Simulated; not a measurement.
Theory: DFT PBE, scalar-relativistic, plane waves, PAW. Cutoff 420 eV, Γ-centred meshes of about 0.25 Å⁻¹ or finer for metals and 0.3 Å⁻¹ for insulators (2π included), Gaussian smearing. No spin polarisation.

Structures of SnGeP₆, relaxed with PBE:

A.

Space group R3m:H (No. 160). a = 7.289 Å, b = 7.289 Å, c = 10.459 Å, α = 90.00°, β = 90.00°, γ = 120.00°
```csv
atom,site,symmetry,x,y,z
Sn,3a,3m,0.3333,0.6667,0.4205
Ge,3a,3m,0.3333,0.6667,0.9035
P,9b,.m,0.1749,0.3498,0.1117
P,9b,.m,0.0278,0.5139,0.2137
```

B.

Space group P-3m1 (No. 164). a = 7.016 Å, b = 7.016 Å, c = 8.673 Å, α = 90.00°, β = 90.00°, γ = 120.00°
| atom | site | symmetry | x | y | z |
| --- | --- | --- | --- | --- | --- |
| Sn | 2d | 3m. | 0.3333 | 0.6667 | 0.8330 |
| Ge | 2d | 3m. | 0.3333 | 0.6667 | 0.3717 |
| P | 6i | .m. | 0.1705 | 0.3409 | 0.5471 |
| P | 6i | .m. | 0.6619 | 0.8309 | 0.0404 |

With PBE the energies per atom relative to A are: B +113 meV.

Task: What do the differences become with r2SCAN (500 eV) at these PBE geometries?

Result: The order stays A < B.

```json
{"cell": "A", "group": "R3m", "coarse PBE screen (meV/atom, to 10)": "0", "PBE, fine mesh (meV/atom)": "0", "r2SCAN at the PBE cell (meV/atom)": "0", "r2SCAN pressure (GPa)": "-1.5", "gap PBE (eV)": "0.00", "gap r2SCAN (eV)": "0.00"}
{"cell": "B", "group": "P-3m1", "coarse PBE screen (meV/atom, to 10)": "130", "PBE, fine mesh (meV/atom)": "113", "r2SCAN at the PBE cell (meV/atom)": "122", "r2SCAN pressure (GPa)": "-1.4", "gap PBE (eV)": "0.00", "gap r2SCAN (eV)": "0.00"}
```

Energies count from A, gaps are read on the mesh, and pressure is positive in compression.

With atoms moved at random, A came back. B had no clear such test and can be a saddle point.

Wall time of the runs, where recorded: r2SCAN single point (2 runs, 8 to 16 atoms), 38 to 79 s each on one thread; PBE phonon run, 3.7 min on 3 threads; PBE cell relaxation (2 runs, 8 to 16 atoms), 2.7 to 8.1 min each on one thread. They ran on Intel Xeon Platinum 8259CL (Skylake/Cascade Lake). Launch command of the longest: `dft run input.yaml --threads 1 --pin off --max-ram 2560MiB --backend cpu --events-out ev --progress --plain --runs-dir out`. Each time covers all that its run computed. The hosts were shared, and the program was a development build.
